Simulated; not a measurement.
Elastic constants of Al2SbP: input and output

Level of theory: DFT PBE, scalar-relativistic, plane waves, PAW.

Launched with:
```bash
dft run input.yaml --threads 2 --pin off --max-ram 7168MiB --backend cpu --events-out ev --progress --plain --runs-dir out
```

Input (bare energies are in eV):
```yaml
crystal:
  lattice:
    - [4.1287390069, 0.0, 0.0]
    - [-2.0643695034, 3.5755928655, 0.0]
    - [0.0, 0.0, 6.8261444193]
  atoms:
    - { symbol: Al, position: [0.3333333333, 0.6666666667, 0.0256720163] }
    - { symbol: Al, position: [0.6666666667, 0.3333333333, 0.477067763] }
    - { symbol: Sb, position: [0.6666666667, 0.3333333333, 0.870535079] }
    - { symbol: P, position: [0.3333333333, 0.6666666667, 0.3767251418] }
basis:
  ecutwfc: 420
kpoints:
  mp_grid: { grid: [12, 12, 6] }
hamiltonian:
  xc: pbe
scf:
  occupations: { method: gaussian, width: 0.01 }
output:
  forces: true
  stress: true
  eigenvalues: true
elastic:
  mode: clamped_ion
  stencil: two_point
```

From the output:
```
--- Elastic constants: 3 strain directions × 2 members + reference (group order 6) ---
  dense FFT box of the reference and of every strained cell: 30×30×48
  strains applied: 11, 33, 23; error gains: componentwise 1.00 (the most a stress slope's error grows in a printed constant), spectral 1.41 (1 for all six strains in a standard setting)
  C = ∂σ_k/∂η_j (tension-positive GPa; Voigt order 11 22 33 23 13 12):
       136.111     30.818     18.939      7.899      0.000     -0.000
        30.818    136.111     18.939     -7.899     -0.000     -0.000
        18.936     18.936    158.446      0.000      0.000      0.000
         7.899     -7.899     -0.000     37.827     -0.000     -0.000
         0.000     -0.000     -0.000      0.000     37.827      7.899
         0.000     -0.000      0.000     -0.000      7.899     52.647
  reference stress σ⁰ (GPa):     -0.001     -0.001      0.002     -0.000     -0.000     -0.000
  C* (energy form; C + prestress term) asymmetry max|C*_kj − C*_jk| = 5.358e-4 GPa — a small one proves nothing (zero by symmetry where the batch's group is 432, −43m or m−3m); a large one is finite-difference/SCF noise where every solve ...
  moduli (Voigt/Reuss/Hill, GPa): K = 63.12/63.06/63.09   G = 49.79/46.08/47.93   E = 114.74   ν = 0.197
  mechanically stable: yes (min eigenvalue of sym C = 34.41 GPa)
  strain η (Voigt 11):  stress-route row diagonal C_11 = 136.11 GPa, energy-path curvature d²(F+E_count+ΔE)/dδ²/Ω₀ = 136.10 GPa
         δ    σ_11 (GPa) F (eV) n_scf n_hpsi n_pw
    -2.000e-3      -0.2751       -8316.4098931       9   98080   2000
     2.000e-3       0.2694       -8316.4098959       7   78848   2000
  strain η (Voigt 33):  stress-route row diagonal C_33 = 158.45 GPa, energy-path curvature d²(F+E_count+ΔE)/dδ²/Ω₀ = 158.43 GPa
         δ    σ_33 (GPa) F (eV) n_scf n_hpsi n_pw
    -2.000e-3      -0.3174       -8316.4098685      10   42471   1996
     2.000e-3       0.3164       -8316.4098668       6   30757   2000
  strain η (Voigt 23):  stress-route row diagonal C_44 = 37.83 GPa, energy-path curvature d²(F+E_count+ΔE)/dδ²/Ω₀ = 37.82 GPa
         δ    σ_23 (GPa) F (eV) n_scf n_hpsi n_pw
    -2.000e-3      -0.0756       -8316.4100187       9   93912   1998
     2.000e-3       0.0757       -8316.4100186       6   72354   1998
```

The run took 65 s on 2 threads of Intel(R) Xeon(R) 6975P-C (Granite Rapids), on a shared host, peak memory 0.73 GiB.

The cell was built by swapping an element in a database structure (itself possibly hypothetical) and relaxing; it need not be the stable form of this composition.

Clamped-ion constants are upper bounds: once the atoms relax, a strain can turn out softer or unstable.